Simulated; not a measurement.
A 4-atom cell of SnGeO2 built on the litharge structure (relaxed group P4mm), relaxed with r2SCAN+rVV10. It is tetragonal, P4mm (No. 99); conventional cell a = 3.672 Å, c = 4.557 Å, 15.36 Å³ an atom. Sn has 4 O at 2.20 Å; Ge has 4 O at 2.08 Å; O has 2 Ge at 2.08 Å and 2 Sn at 2.20 Å.

```yaml
crystal:
  lattice:
    - [3.67202, 0.00000, 0.00000]
    - [0.00000, 3.67202, 0.00000]
    - [0.00000, 0.00000, 4.55715]
  atoms:
    - { symbol: Sn, position: [0.00000, 0.00000, 0.25188] }
    - { symbol: Ge, position: [0.50000, 0.50000, 0.77377] }
    - { symbol: O, position: [0.50000, 0.00000, 0.98718] }
    - { symbol: O, position: [0.00000, 0.50000, 0.98718] }
```

3 runs of a PAW code on this cell differ in the functional (and in the settings that go with it). Levels are in eV from each run's valence top; v1 is the last filled band, c1 the first empty one.

Run A, mean stress +0.6 GPa (compression positive):
```tsv
point	v5	v3	v1	c1	c2	c3
Γ	-7.38	-3.74	-0.15	4.26	6.58	6.88
X	-5.96	-5.57	-2.83	4.55	6.07	7.77
M	-6.00	-2.81	-1.45	1.72	1.72	6.20
Z	-4.26	-3.75	-2.26	3.07	4.76	4.76
R	-6.25	-5.50	-1.61	4.33	5.43	7.33
A	-6.56	-3.01	-2.73	4.43	4.43	6.59
```

Run B, mean stress +1.2 GPa (compression positive):
```tsv
point	v5	v3	v1	c1	c2	c3
Γ	-6.82	-3.23	-0.17	3.10	5.38	5.54
X	-5.33	-4.90	-2.55	3.40	4.83	6.36
M	-5.36	-2.31	-1.42	0.74	0.74	5.12
Z	-3.72	-3.24	-1.95	1.96	3.54	3.54
R	-5.58	-4.82	-1.43	3.17	4.23	5.95
A	-5.91	-2.58	-2.32	3.30	3.30	5.32
```

Run C, mean stress +5.8 GPa (compression positive):
```tsv
point	v5	v3	v1	c1	c2	c3
Γ	-6.55	-2.91	-0.23	2.79	5.03	5.29
X	-5.01	-4.57	-2.37	3.09	4.43	5.98
M	-5.03	-2.01	-1.28	0.55	0.55	4.78
Z	-3.40	-2.93	-1.73	1.63	3.32	3.32
R	-5.27	-4.49	-1.26	2.90	3.90	5.65
A	-5.60	-2.42	-2.01	3.08	3.08	4.92
```

Question: Match the runs to PBE, r2SCAN, PBE0.

Answer: A is PBE0, B is r2SCAN, C is PBE. In order of the gap: PBE 0.55, r2SCAN 0.74, PBE0 1.72 eV.

Simulation only: spin-unpolarised, and no claim that this is the phase found in nature.

No spin-orbit coupling is included; it can move band edges with weight on the heavy atoms by tenths of an eV.

The stress of a hybrid is loosely converged in these runs.

The meshes of the hybrids are coarse, so their gaps aren't converged to the digits shown.

Time and hardware: 5 timed runs behind this (inputs of 4 atoms) needed 5 to 63 s of wall time each (median 14 s), on 2 threads of AMD EPYC 7R13 (Zen 3), plus one NVIDIA H100 GPU for one of the runs. Of these: PBE band structure, 5 s on 2 threads; r2SCAN single point, 8 s on 2 threads; r2SCAN+rVV10 relaxation, 39 s on 2 threads; PBE0 single point, 63 s on one NVIDIA H100 GPU, with 2 threads. Each time covers all that its run computed. The hosts were shared, and the program was a development build.
